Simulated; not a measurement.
**5 guesses for ScAl2As3 and where they end**

Theory: DFT PBE, scalar-relativistic, plane waves, PAW. All cells share a 420 eV cutoff and Γ-centred k meshes spaced at most about 0.3 Å⁻¹ (about 0.25 or finer for metals, 2π included). No spin polarisation in the final relaxations.

Each guess was relaxed in cell and atoms at zero pressure, within the symmetry of its start. All energies are static (0 K, no zero-point motion). Coordination counts As atoms around Al and Sc (those within 1.25 times the shortest such distance or 1.15 times the sum of covalent radii; a plus sign parts nearer from farther groups; the shortest distance is added where it is long for a bond).

| guess | made from | start group | V start (Å³/atom) | end group | V end (Å³/atom) | coordination at the end | gap on mesh (eV) | E over the lowest end (meV/atom) |
| --- | --- | --- | --- | --- | --- | --- | --- | --- |
| 1 | random cell | P-62m | 20.8 | P-62m | 19.5 | Sc 6, Al 6 from 3.1 Å | 0 | 254 |
| 2 | random cell | P6/mmm | 23.5 | ? | ? | ? | ? | ? |
| 3 | Eu2CuSi3 type | P-6m2 | 21.4 | P-6m2 | 19.3 | Sc 5, Al 9 from 3.1 Å | 0 | 306 |
| 4 | Ca2GePd3 type | R-3m | 20.3 | R-3m | 20.2 | Sc 6, Al 9 from 3.1 Å | 0 | 287 |
| 5 | Zr2Sb3Pd type | P-4m2 | 20.0 | P-4m2 | 19.0 | Sc 4+4, Al 5+2 | 0 | 0 |

Guess 2 as it starts:

```cif
data_structure
_symmetry_space_group_name_H-M 'P6/mmm'
_symmetry_Int_Tables_number 191
_cell_length_a 4.8964
_cell_length_b 4.8964
_cell_length_c 6.8007
_cell_angle_alpha 90.000
_cell_angle_beta 90.000
_cell_angle_gamma 120.000
_cell_volume 141.20
loop_
_atom_site_label
_atom_site_type_symbol
_atom_site_symmetry_multiplicity
_atom_site_Wyckoff_symbol
_atom_site_fract_x
_atom_site_fract_y
_atom_site_fract_z
_atom_site_occupancy
Sc1 Sc 1 b 0.00000 0.00000 0.50000 1
Al1 Al 2 d 0.33333 0.66667 0.50000 1
As1 As 3 f 0.50000 0.00000 0.00000 1
```

**Question.** Fill in the missing row: what does this guess relax into, and where does it rank?

**Answer.** It ends in space group P6/mmm (No. 191), with a = 5.589 Å, c = 4.552 Å, 20.5 Å³/atom and no gap. It lies 0.53 eV/atom over the lowest end, above guess 3 and so the highest of the set. Counting As atoms around Al and Sc, this end has Sc 12 from 3.6 Å, Al 6 and the lowest (guess 5) has Sc 4+4, Al 5+2.

```
Sc Al As
1.0
     5.58928    0.00000    0.00000
    -2.79464    4.84046    0.00000
     0.00000    0.00000    4.55156
Sc Al As
1 2 3
Direct
  0.00000 0.00000 0.50000
  0.33333 0.66667 0.50000
  0.66667 0.33333 0.50000
  0.50000 0.00000 0.00000
  0.00000 0.50000 0.00000
  0.50000 0.50000 0.00000
```

Energies over the elements count from the elements' standard structures at the same level, with no fitted energy shifts.

**Question.** Is the lowest end bound against the elements?

**Answer.** Yes: its formation energy is −0.39 eV/atom. A negative formation energy is needed for stability but isn't enough: competing phases decide.

The reference form of As is held partly by dispersion forces, which this level lacks. Cells relaxed within their symmetry can be saddle points. A lower structure may well exist outside this small set. Some types were kept out of the candidates beforehand, so the set may lack a known form.

Cost: 5 of the runs behind this (PBE cell relaxation; inputs of 6 atoms) needed 2.9 to 5.5 min of wall time each (median 3.4 min), on one thread of Arm Neoverse V2. Launch command: `dft run input.yaml --threads 1 --pin off --max-ram 2560MiB --backend cpu --events-out ev --progress --plain --runs-dir out`. The hosts were shared, and the program was a development build.
